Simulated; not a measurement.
H started in the widest void in zincblende BAs, 65 atoms, charge 0

Method: DFT, PBEsol, PAW, plane waves.

Command:

```sh
dft run in.yaml --threads 8 --pin off --max-ram 118750MiB --runs-dir r --events-out ev --progress --plain --backend cuda --devices 0,
```

The input less its lattice and atoms (starting moments on atoms near the defect: 1 μB in all):

```yaml
crystal:
  symmetry: { detect: false }
kpoints:
  mp_grid: { grid: [1, 1, 1], shift: [0.25, 0.25, 0.25] }
hamiltonian:
  xc: pbesol
magnetization:
  spin_polarized: true
scf:
  occupations: { method: fermi_dirac, width: 0.01 }
relax:
  f_tol: 0.03
  max_steps: 80
  escape_saddle: false
  adjacent_minimum: "off"
output:
  forces: true
  eigenvalues: true
  populations: true
```

Start:

```
B As H
1.0
     9.53576    0.00000    0.00000
     0.00000    9.53576    0.00000
     0.00000    0.00000    9.53576
B As H
32 32 1
Cartesian
  0.0067 0.0177 0.0287
  9.5270 0.0100 4.7737
  9.5353 4.7453 9.5168
  9.5191 4.7472 4.7557
  4.7705 9.5342 0.0466
  4.7463 0.0116 4.7853
  4.7607 4.8103 9.5268
  4.7736 4.7952 4.7687
  2.4044 2.3888 9.5187
  2.3966 2.4067 4.7852
  2.3786 7.1558 9.5238
  2.3724 7.1701 4.7439
  7.1871 2.3607 9.5226
  7.1694 2.4018 4.7678
  7.1784 7.1461 0.0087
  7.1895 7.1718 4.7802
  2.3877 9.5029 2.3474
  2.4026 9.5232 7.1746
  2.3600 4.7283 2.3929
  2.3895 4.8128 7.1500
  7.1570 9.5293 2.3884
  7.1443 0.0064 7.1302
  7.1264 4.7599 2.3934
  7.1505 4.7140 7.1733
  9.5186 2.3839 2.4105
  0.0356 2.4209 7.1808
  0.0088 7.1682 2.3819
  0.0095 7.1499 7.1779
  4.7530 2.3828 2.3720
  4.7843 2.3681 7.1669
  4.7688 7.1540 2.4008
  4.7405 7.1418 7.1027
  1.1660 1.1764 1.1848
  1.2130 1.1705 5.9828
  1.2147 5.9467 1.1723
  1.2056 5.9692 5.9867
  5.9773 1.2030 1.2312
  5.9365 1.2057 5.9825
  5.9828 5.9512 1.1686
  5.9498 5.9558 5.9485
  3.5563 3.5789 1.1757
  3.5399 3.5713 5.9681
  3.5399 8.3421 1.1764
  3.5810 8.3189 5.9459
  8.3626 3.5748 1.1890
  8.3609 3.5691 5.9550
  8.3586 8.3802 1.1732
  8.3428 8.3206 5.9588
  3.5887 1.1688 3.5523
  3.5500 1.1662 8.3605
  3.5788 5.9742 3.5782
  3.5642 5.9372 8.3670
  8.3432 1.2191 3.5365
  8.3431 1.2053 8.3726
  8.3513 5.9779 3.5789
  8.3488 5.9534 8.3312
  1.1455 3.5675 3.5735
  1.1876 3.6043 8.3749
  1.2251 8.3555 3.5877
  1.1800 8.3438 8.3437
  5.9507 3.5938 3.5792
  5.9431 3.5634 8.3494
  5.9327 8.3254 3.5703
  5.9176 8.3763 8.3580
  4.7378 4.7708 7.1608
```

Steps:

```json
{"step": "start", "energy less the first (eV)": "0.000", "largest force component (eV/Å)": "1.087"}
{"step": "1", "energy less the first (eV)": "-0.616", "largest force component (eV/Å)": "0.486"}
{"step": "2", "energy less the first (eV)": "-0.728", "largest force component (eV/Å)": "0.043"}
{"step": "3", "energy less the first (eV)": "-0.728", "largest force component (eV/Å)": "0.048"}
{"step": "4", "energy less the first (eV)": "-0.729", "largest force component (eV/Å)": "0.005"}
```

A structure on the way, about -0.62 eV from the start:

```xyz
65
Lattice="9.5358 0.0000 0.0000 0.0000 9.5358 0.0000 0.0000 0.0000 9.5358" Properties=species:S:1:pos:R:3 pbc="T T T"
B     9.5266    0.0020    0.0269
B     0.0104    9.5336    4.7778
B     0.0026    4.7510    0.0018
B     9.5277    4.7570    4.7588
B     4.7549    9.5213    9.5260
B     4.7643    0.0050    4.7643
B     4.7533    4.7779    0.0028
B     4.7791    4.7900    4.7498
B     2.3809    2.3896    9.5307
B     2.3803    2.3910    4.7759
B     2.3832    7.1527    0.0139
B     2.3873    7.1674    4.7670
B     7.1603    2.3645    9.5350
B     7.1558    2.3963    4.7617
B     7.1545    7.1363    0.0167
B     7.1718    7.1615    4.7681
B     2.3865    9.5194    2.3907
B     2.3715    0.0047    7.1727
B     2.3735    4.7563    2.3723
B     2.3658    4.7778    7.1534
B     7.1548    0.0142    2.3746
B     7.1443    0.0046    7.1505
B     7.1388    4.7661    2.3750
B     7.1637    4.7646    7.1552
B     9.5281    2.3723    2.4081
B     9.5257    2.3890    7.1563
B     9.5282    7.1499    2.3977
B     9.5307    7.1553    7.1539
B     4.7857    2.3679    2.3818
B     4.7865    2.3656    7.1394
B     4.7701    7.1638    2.4108
B     4.7605    7.1724    7.1281
As    1.1866    1.1770    1.1989
As    1.1916    1.1956    5.9750
As    1.1845    5.9672    1.1976
As    1.1958    5.9670    5.9653
As    5.9536    1.1783    1.1813
As    5.9677    1.1893    5.9534
As    5.9492    5.9603    1.1977
As    5.9550    5.9667    5.9580
As    3.5753    3.5540    1.2058
As    3.5686    3.5803    5.9490
As    3.5699    8.3494    1.2036
As    3.5750    8.3603    5.9674
As    8.3490    3.5673    1.1974
As    8.3434    3.5782    5.9534
As    8.3433    8.3422    1.2003
As    8.3295    8.3481    5.9553
As    3.5846    1.2003    3.5751
As    3.5627    1.1987    8.3418
As    3.5713    5.9655    3.5743
As    3.5748    5.9594    8.3383
As    8.3471    1.1910    3.5838
As    8.3359    1.1963    8.3616
As    8.3389    5.9605    3.5793
As    8.3531    5.9627    8.3540
As    1.1841    3.5783    3.5719
As    1.1646    3.5713    8.3457
As    1.2007    8.3340    3.5867
As    1.1806    8.3348    8.3574
As    5.9645    3.5914    3.5697
As    5.9628    3.5745    8.3321
As    5.9742    8.3513    3.5716
As    5.9640    8.3442    8.3521
H     4.7919    4.7845    7.1473
```

End:

```xyz
65
Lattice="9.5358 0.0000 0.0000 0.0000 9.5358 0.0000 0.0000 0.0000 9.5358" Properties=species:S:1:pos:R:3 pbc="T T T"
B     9.5333    9.5355    0.0007
B     9.5332    9.5351    4.7690
B     9.5329    4.7675    0.0034
B     9.5330    4.7679    4.7667
B     4.7656    9.5347    0.0034
B     4.7660    9.5350    4.7667
B     4.7643    4.7664    0.0166
B     4.7665    4.7683    4.7488
B     2.3821    2.3840    0.0015
B     2.3738    2.3758    4.7613
B     2.3702    7.1597    0.0094
B     2.3821    7.1519    4.7694
B     7.1577    2.3721    0.0094
B     7.1500    2.3840    4.7694
B     7.1494    7.1513    0.0010
B     7.1576    7.1597    4.7577
B     2.3816    9.5352    2.3848
B     2.3793    9.5351    7.1534
B     2.3793    4.7681    2.3846
B     2.3620    4.7686    7.1539
B     7.1490    9.5354    2.3851
B     7.1517    9.5347    7.1528
B     7.1518    4.7675    2.3843
B     7.1655    4.7663    7.1519
B     9.5334    2.3837    2.3850
B     9.5331    2.3813    7.1534
B     9.5333    7.1511    2.3851
B     9.5329    7.1538    7.1530
B     4.7661    2.3813    2.3846
B     4.7667    2.3637    7.1539
B     4.7656    7.1538    2.3844
B     4.7642    7.1673    7.1519
As    1.1917    1.1937    1.1951
As    1.1904    1.1924    5.9643
As    1.1895    5.9632    1.1963
As    1.1862    5.9642    5.9615
As    5.9611    1.1916    1.1963
As    5.9623    1.1883    5.9615
As    5.9613    5.9634    1.1981
As    5.9613    5.9632    5.9585
As    3.5739    3.5759    1.2005
As    3.5750    3.5769    5.9623
As    3.5757    8.3464    1.1960
As    3.5738    8.3509    5.9612
As    8.3444    3.5777    1.1960
As    8.3489    3.5758    5.9613
As    8.3437    8.3459    1.1955
As    8.3444    8.3462    5.9632
As    3.5768    1.1926    3.5779
As    3.5743    1.1883    8.3498
As    3.5742    5.9643    3.5737
As    3.5706    5.9638    8.3491
As    8.3436    1.1936    3.5792
As    8.3446    1.1916    8.3484
As    8.3445    5.9631    3.5772
As    8.3466    5.9635    8.3488
As    1.1907    3.5789    3.5780
As    1.1864    3.5763    8.3497
As    1.1916    8.3454    3.5791
As    1.1896    8.3469    8.3487
As    5.9623    3.5761    3.5736
As    5.9616    3.5728    8.3491
As    5.9611    8.3467    3.5772
As    5.9615    8.3484    8.3488
H     4.7753    4.7762    7.1598
```

The run converged.

Time: 7.4 s of wall time on one NVIDIA GB300 with 8 processor threads, on a host shared with other runs; peak host memory 2 GiB.

(1) How much energy did the relaxation gain, and which atom moved most?

The moment started at 1 μB and ended at 1.0 μB; no other spin state is shown. The one k point has no symmetry partners, which can distort the end along one axis.

## Answers

(1) 0.73 eV in 4 steps, from a start with small random displacements (neighbours that lie too close to an added atom are first pushed off); atom 26 (B) moved 0.06 Å, the median atom 0.03 Å (drift of the whole cell removed).
